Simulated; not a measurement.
An input:

```yaml
crystal:
  lattice:
    - [3.1722295899, 0.0, 0.0]
    - [0.0, 3.1722295899, 0.0]
    - [0.0, 0.0, 3.1722295899]
  atoms:
    - { symbol: "Y", position: [0.0, 0.0, 0.0] }
hamiltonian:
  xc: revpbe
  pseudopotentials:
    kind: paw
    paw:
      "Y": "pseudopotentials/Y.paw"
basis:
  ecutwfc: 420
  fft_grid_basis: typed
kpoints:
  mp_grid: { grid: [11, 11, 11], shift: [0, 0, 0] }
magnetization:
  spin_polarized: false
scf:
  occupations: { method: fermi_dirac, width: 0.1 }
  lower_state_search: "off"
output:
  stress: true
```

Terminal output

```
Engine: dft, aarch64-unknown-linux-gnu
Pseudopotentials: kind: paw
Pseudopotential: Y, paw, valence charge 11, recommended cutoff 420 eV (normal) 
Functional definition: revPBE
  parameter kappa = 1.245
  parameter beta = 0.06672455060314922
  exchange = pbe_x(kappa = kappa, mu = beta*pi^2/3)
  correlation = pbe_c(beta = beta)
Crystal: 1 atoms, lattice volume = 31.922 Å³
Basis set: ecut = 420 eV, 619 PW (Γ)
Bands: 10, of which v1, the nominal top of the filled ones, is band 6 counted from 1 (5 counted from 0)
Symmetry: 48 space group operations
Space group: Pm-3m (ITA 221), of the structure as read, at distance tolerance 3.2e-5 Å
k-points: 56 of 1331
Non-local potential: Y, projectors of the file, l = 0: 3, l = 1: 2, l = 2: 2, l = 3: 1
PAW form: soft (Blöchl's): semilocal exchange-correlation on the pseudo side does not see the compensation charge
PAW frozen core: Y, regenerated for the run's functional, and the local potential with it (the file was generated under x = pbe(κ = 0.804, μ = 0.2195149727645171), c = pbe(β = 0.06672455060314922))
PAW one-centre angular grid: Y, 590 points (default); XC on 64 Gauss nodes
Initial density: superposition of atomic densities (neutral atoms: chi_scale 0, normalization atom), corrected by the library's trained network
Initial wavefunctions: pseudopotential atomic-orbital guess
Functional: x = revpbe(κ = 1.245, μ = 0.2195149727645171), c = pbe(β = 0.06672455060314922)
SCF iter   1: F=—  HF=-3852.705239 eV  |F-HF|=—  |Δ(HF+E_count)|=         —  Δρ=5.11e-3  dr2=9.79e-3  ethr=1.77e-3  ⟨swp⟩=5.0  Hψ=3213  notcnv=0
SCF iter   2: F=—  HF=-3852.704081 eV  |F-HF|=—  |Δ(HF+E_count)|=   1.16e-3  Δρ=3.20e-3  dr2=4.24e-3  ethr=8.90e-5  ⟨swp⟩=1.0  Hψ=1008  notcnv=0
SCF iter   3: F=—  HF=-3852.703218 eV  |F-HF|=—  |Δ(HF+E_count)|=   8.63e-4  Δρ=4.12e-4  dr2=2.68e-5  ethr=3.86e-5  ⟨swp⟩=2.0  Hψ=663  notcnv=0
SCF iter   4: F=—  HF=-3852.703224 eV  |F-HF|=—  |Δ(HF+E_count)|=   5.38e-6  Δρ=1.81e-4  dr2=1.26e-5  ethr=2.44e-7  ⟨swp⟩=2.0  Hψ=906  notcnv=0
SCF iter   5: F=—  HF=-3852.703218 eV  |F-HF|=—  |Δ(HF+E_count)|=   5.44e-6  Δρ=2.67e-5  dr2=1.92e-7  ethr=1.15e-7  ⟨swp⟩=2.9  Hψ=949  notcnv=0
SCF iter   6: F=-3852.703218 eV  HF=-3852.703218 eV  |F-HF|=3.42e-10  |Δ(HF+E_count)|=   8.26e-8  Δρ=1.05e-6  dr2=1.59e-10  ethr=9.09e-10  ⟨swp⟩=4.2  Hψ=1752  notcnv=0
SCF 1 converged in 6 iterations: F = -3852.703218 eV  dr2 = 1.59e-10
SCF converged after 6 iterations
Free energy (F): -3852.703218 eV
Harris-Foulkes:  -3852.703218 eV  (|F-HF|=3.42e-10)
Internal energy: -3852.628343 eV  (E = F + TS)
E sigma→0 (E₀):  -3852.665781 eV
Entropy (-TS):   -0.074875 eV (-74.875 meV/atom)
Fermi energy:    9.754654 eV
--- Per-component energies (eV) ---
  E_band       = -118.828599
  E_kinetic    = 306.718316
  E_local      = -629.571205  (includes V_loc(G=0)·N_el)
  E_nonlocal   = 50.195250
  E_hartree    = 202.949677
  E_xc         = -173.627473
  E_vxc        = -199.139648  (∫ρ·V_xc dr)
  E_paw        = -2830.043901  (= ΣΔE_a)
  E_vpaw       = -52.930653  (= ΣTr[D̂ρ^β])
  E_aug_tail   = 0.000003  (compensation charges beyond the density's cutoff)
  E_ewald      = -779.197293
  E_core_change = -0.051719  (= ΣΔE_core)
  E_smearing   = -0.074875  (= −TS)
  E_closure    = 0.000000  (closes the sum)
  Σ components = -3852.703218   (vs F -3852.703218, Δ=0.00e0)
--- Stress (GPa, compression-positive) ---
        3.788543       0.000000       0.000000
        0.000000       3.788543       0.000000
        0.000000       0.000000       3.788543
  P = ⅓ Tr σ = 3.7885 GPa (37.885 kbar)
```

Command:

```sh
dft run input.yaml --threads 2 --pin off --max-ram 5120MiB --backend cpu --events-out ev --progress --plain --runs-dir out
```

On 2 threads of Arm Neoverse V1 (shared host) this took about 1.2 s of wall time and 1.6 s of CPU time.
